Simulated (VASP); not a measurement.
Here is a VASP 6.6.1 calculation.

Contents of INCAR:

```
SYSTEM = SiS2
PREC = Accurate ; ENCUT = 520
EDIFF = 1E-7 ; ISMEAR = 0
SIGMA = 0.01 ; LREAL = .False.
LASPH = .True. ; NELM = 100
ALGO = Normal ; ISIF = 2
LWAVE = .False. ; LCHARG = .False.
GGA = PE ; NBANDS = 15
```

The input KPOINTS:

```
regular mesh
0
Gamma
  12 12 4
  0 0 0
```

The input POSCAR:

```
SiS2
1.0
    3.2811377179      0.0000000000      0.0000000000
   -1.6405688589      2.8415486170      0.0000000000
    0.0000000000      0.0000000000      5.8925371355
Si S
1 2
Direct
    0.0000000000      0.0000000000      0.0000000000
    0.3333333333      0.6666666667      0.2228893843
    0.6666666667      0.3333333333      0.7771106157
```

Potentials or basis: VASP PAW PBE potentials, release 64 (Si, S).

Launch:

```bash
$ cat potpaw_PBE.64/Si/POTCAR potpaw_PBE.64/S/POTCAR > POTCAR
$ mpirun -np 1 vasp_std > vasp.out
```

Task: What does it give for the pressure?

Result: 2.3 GPa.

Task: Predict the band gap on the k mesh.

Result: 1.39 eV, indirect (least direct gap 1.96 eV).

Task: What does it give for the largest force?

Result: 0.126 eV/Å.

Forces in eV/Å, atoms in the order of the input:
```
Si   0.000  0.000  0.000
S    0.000  0.000  0.126
S    0.000  0.000 -0.126
```

Caveat: this functional lacks dispersion, which binds the layers, so the pressure and a relaxed spacing across them are unreliable. A k mesh can miss the band edges.

The PBE single point behind this (3 atoms in its input) took 72 s on one MPI rank of AMD EPYC 7R43 (Zen 3). The host was shared with other jobs, which can slow a run.
